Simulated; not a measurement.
An input:

```yaml
crystal:
  lattice:
    - [3.6028272224, 0.0, 0.0]
    - [-1.8014136112, 3.1201399, 0.0]
    - [0.0, 0.0, 5.7943898757]
  atoms:
    - { symbol: Er, position: [0.3333333333, 0.6666666667, 0.25], spin: 3.283 }
    - { symbol: Er, position: [0.6666666667, 0.3333333333, 0.75], spin: 3.283 }
hamiltonian:
  xc: r2scan
  pseudopotentials:
    kind: paw
    paw:
      Er: "pseudopotentials/Er.paw"
basis:
  ecutwfc: 500
  fft_grid_basis: typed
kpoints:
  mp_grid: { grid: [13, 13, 7], shift: [0, 0, 0] }
magnetization:
  spin_polarized: true
scf:
  occupations: { method: fermi_dirac, width: 0.05 }
output:
  stress: true
```

and its output:

```
Warning: where an SCF of this run starts from atoms to list the orders of its open shells, Er (sites 0, 1, from 0) starts with 2.52 μB on its 4f shell and 0.52 μB on its 5d shell, in the place of the 3.28 μB that the deck gives it: its open shells can hold no more by Hund's first rule. To start from spheres of the given moment, type scf.initial_density.shell_occupations: []
Engine: dft, x86_64-unknown-linux-gnu
Pseudopotentials: kind: paw
Pseudopotential: Er, paw, valence charge 22, recommended cutoff 500 eV (meta_gga) 
Functional definition: r2SCAN
  parameter k0 = 0.174
  parameter k1 = 0.065
  parameter a1 = 4.9479
  exchange = r2scan_x(k0 = k0, k1 = k1, a1 = a1)
  correlation = r2scan_c
Crystal: 2 atoms, lattice volume = 65.137 Å³
Basis set: ecut = 500 eV, 1689 PW (Γ), exchange–correlation on 108×108×180 points (64 copies of the dense FFT grid, shifted against one another)
Bands: 31, of which v1, the nominal top of the filled ones, is band 22 counted from 1 (21 counted from 0)
Symmetry: 24 space group operations
Space group: P63/mmc (ITA 194), of the structure as read, at distance tolerance 4.0e-5 Å
Magnetic group: BNS 194.263 (UNI 1493), of the structure as read, at distance tolerance 4.0e-5 Å
k-points: 84 of 1183
Non-local potential: Er, projectors of the file, l = 0: 3, l = 1: 2, l = 2: 2, l = 3: 3
PAW form: soft (Blöchl's): semilocal exchange-correlation on the pseudo side does not see the compensation charge
PAW frozen core: Er, regenerated for the run's functional (the file was generated under x = pbe(κ = 0.804, μ = 0.2195149727645171), c = pbe(β = 0.06672455060314922))
PAW one-centre angular grid: Er, 2702 points (default); XC on 160 Gauss nodes
Initial density: superposition of atomic densities (chi_scale 0.1, normalization cell)
Starting moments: Σ|m| = 6.566 μB on 2 of 2 sites
Initial wavefunctions: pseudopotential atomic-orbital guess
Functional: x = r2scan, c = r2scan; τ floored in thin density (d = 2e-4 eV/Å³)
iter 1 solved again at ethr=3.94e-4 eV; its pass at ethr=3.10e-3 eV (dr2=1.73e-1 eV) is discarded
SCF iter   1: F=—  HF=-24194.605495 eV  |F-HF|=—  |Δ(HF+E_count)|=         —  Δρ=1.48e-2 (↑9.52e-3 ↓1.48e-2)  dr2=1.71e-1  dr2_τ=4.83e-3  dr2_m=4.26e-2  M=5.489 μB ∫|m|=5.489 μB  β_m=1.00  ethr=3.94e-4  ⟨swp⟩=2.0  Hψ=31583  notcnv=0
Mixer restart at iter 1: flushing history
spin=Collinear: Kerker preconditioning applied to the charge; magnetization (m = ρ↑ − ρ↓) channel mixes plain (no charge-response kernel on spin).
...
SCF iter   2: F=-24199.230087 eV  HF=-24199.230087 eV  |F-HF|=2.42e-9  |Δ(HF+E_count)|=   4.66e-9  Δρ=2.46e-6 (↑9.69e-7 ↓2.46e-6)  dr2=2.79e-9  dr2_τ=1.73e-11  dr2_m=1.21e-9  M=7.135 μB ∫|m|=7.172 μB  ethr=6.37e-12  ⟨swp⟩=6.5  Hψ=71780  notcnv=0
SCF 5 converged in 2 iterations: F = -24199.230087 eV  dr2 = 2.79e-9
Symmetry: 2 space group operations
k-points: 592 of 1183
iter 1 solved again at ethr=6.36e-12 eV; its pass at ethr=2.27e-6 eV (dr2=2.80e-9 eV) is discarded
SCF iter   1: F=-24199.230087 eV  HF=-24199.230087 eV  |F-HF|=2.52e-9  |Δ(HF+E_count)|=         —  Δρ=2.47e-6 (↑9.68e-7 ↓2.47e-6)  dr2=2.80e-9  dr2_τ=1.74e-11  dr2_m=1.22e-9  M=7.135 μB ∫|m|=7.172 μB  ethr=6.36e-12  ⟨swp⟩=1.5  Hψ=215798  notcnv=0
spin=Collinear: Kerker preconditioning applied to the charge; magnetization (m = ρ↑ − ρ↓) channel mixes plain (no charge-response kernel on spin).
SCF iter   2: F=-24199.230088 eV  HF=-24199.230093 eV  |F-HF|=4.59e-6  |Δ(HF+E_count)|=   5.96e-6  Δρ=1.54e-4 (↑5.66e-5 ↓1.54e-4)  dr2=1.26e-5  dr2_τ=1.03e-7  dr2_m=3.13e-6  M=7.136 μB ∫|m|=7.173 μB  ethr=2.27e-6  ⟨swp⟩=2.1  Hψ=204238  notcnv=0
SCF iter   3: F=-24199.230098 eV  HF=-24199.230099 eV  |F-HF|=2.16e-7  |Δ(HF+E_count)|=   5.67e-6  Δρ=1.41e-5 (↑1.41e-5 ↓1.27e-5)  dr2=4.01e-7  dr2_τ=7.41e-9  dr2_m=5.25e-8  M=7.135 μB ∫|m|=7.172 μB  ethr=8.93e-8  ⟨swp⟩=2.9  Hψ=105561  notcnv=0
SCF iter   4: F=-24199.230099 eV  HF=-24199.230099 eV  |F-HF|=1.84e-9  |Δ(HF+E_count)|=   4.05e-7  Δρ=2.06e-6 (↑2.06e-6 ↓1.81e-6)  dr2=5.98e-9  dr2_τ=1.27e-10  dr2_m=6.17e-10  M=7.135 μB ∫|m|=7.172 μB  ethr=2.27e-10  ⟨swp⟩=3.5  Hψ=143522  notcnv=0
an SCF along what the orbitals of the run's state read of its open shells (or to have them read: on a GPU, or by another smearing), with 22 of the crystal's symmetry operations given up (592 k-points in place of 84), reached no lower state that the run goes on to. This is no proof of a minimum
k-points: 322 of 1183 (time reversal used)
iter 1 solved again at ethr=6.34e-12 eV; its pass at ethr=2.27e-6 eV (dr2=2.79e-9 eV) is discarded
SCF iter   1: F=-24199.230087 eV  HF=-24199.230087 eV  |F-HF|=2.41e-9  |Δ(HF+E_count)|=         —  Δρ=2.46e-6 (↑9.68e-7 ↓2.46e-6)  dr2=2.79e-9  dr2_τ=1.73e-11  dr2_m=1.21e-9  M=7.135 μB ∫|m|=7.172 μB  ethr=6.34e-12  ⟨swp⟩=1.0  Hψ=115108  notcnv=0
spin=Collinear: Kerker preconditioning applied to the charge; magnetization (m = ρ↑ − ρ↓) channel mixes plain (no charge-response kernel on spin).
SCF iter   2: F=-24199.230079 eV  HF=-24199.230088 eV  |F-HF|=8.96e-6  |Δ(HF+E_count)|=   1.30e-6  Δρ=2.05e-4 (↑6.21e-5 ↓2.05e-4)  dr2=1.78e-5  dr2_τ=1.22e-7  dr2_m=4.96e-6  M=7.136 μB ∫|m|=7.173 μB  ethr=2.27e-6  ⟨swp⟩=2.2  Hψ=111820  notcnv=0
SCF iter   3: F=-24199.230091 eV  HF=-24199.230092 eV  |F-HF|=9.43e-7  |Δ(HF+E_count)|=   3.40e-6  Δρ=2.96e-5 (↑1.16e-5 ↓2.96e-5)  dr2=1.04e-6  dr2_τ=4.07e-9  dr2_m=1.52e-7  M=7.135 μB ∫|m|=7.172 μB  ethr=1.42e-7  ⟨swp⟩=2.3  Hψ=49359  notcnv=0
SCF iter   4: F=-24199.230295 eV  HF=-24199.230432 eV  |F-HF|=1.37e-4  |Δ(HF+E_count)|=   3.40e-4  Δρ=4.69e-4 (↑7.17e-5 ↓4.69e-4)  dr2=1.26e-4  dr2_τ=1.82e-7  dr2_m=3.24e-5  M=7.139 μB ∫|m|=7.176 μB  ethr=3.99e-9  ⟨swp⟩=2.6  Hψ=110803  notcnv=0
SCF iter   5: F=-24199.231542 eV  HF=-24199.231556 eV  |F-HF|=1.38e-5  |Δ(HF+E_count)|=   1.12e-3  Δρ=1.63e-4 (↑5.92e-5 ↓1.63e-4)  dr2=1.53e-5  dr2_τ=3.66e-7  dr2_m=4.73e-6  M=7.136 μB ∫|m|=7.173 μB  ethr=6.36e-7  ⟨swp⟩=2.6  Hψ=74311  notcnv=0
SCF iter   6: F=-24199.234433 eV  HF=-24199.234423 eV  |F-HF|=9.10e-6  |Δ(HF+E_count)|=   2.87e-3  Δρ=1.24e-4 (↑1.07e-4 ↓1.24e-4)  dr2=1.04e-5  dr2_τ=8.93e-7  dr2_m=5.04e-6  M=7.131 μB ∫|m|=7.170 μB  ethr=8.40e-8  ⟨swp⟩=2.7  Hψ=101943  notcnv=0
SCF iter   7: F=-24199.235630 eV  HF=-24199.235637 eV  |F-HF|=6.66e-6  |Δ(HF+E_count)|=   1.21e-3  Δρ=1.15e-4 (↑4.14e-5 ↓1.15e-4)  dr2=9.55e-6  dr2_τ=1.04e-7  dr2_m=1.41e-6  M=7.128 μB ∫|m|=7.167 μB  ethr=4.71e-8  ⟨swp⟩=3.0  Hψ=90567  notcnv=0
SCF iter   8: F=-24199.236536 eV  HF=-24199.236536 eV  |F-HF|=1.12e-7  |Δ(HF+E_count)|=   8.99e-4  Δρ=5.90e-5 (↑4.31e-5 ↓5.90e-5)  dr2=1.61e-6  dr2_τ=1.00e-7  dr2_m=8.94e-7  M=7.125 μB ∫|m|=7.165 μB  ethr=3.69e-8  ⟨swp⟩=2.7  Hψ=98608  notcnv=0
SCF iter   9: F=-24199.236747 eV  HF=-24199.236746 eV  |F-HF|=8.26e-7  |Δ(HF+E_count)|=   2.11e-4  Δρ=2.67e-5 (↑2.18e-5 ↓2.67e-5)  dr2=3.24e-7  dr2_τ=2.81e-8  dr2_m=1.67e-7  M=7.124 μB ∫|m|=7.164 μB  ethr=1.24e-8  ⟨swp⟩=3.0  Hψ=93002  notcnv=0
```

The calculation hadn't finished when its time ran out.

With an open f shell the SCF can settle in more than one state.

Run time: the r2SCAN equation of state behind this (2 atoms in its input) was stopped at its time limit after 14 min of wall time on 4 threads (processor not recorded). The program was a development build.
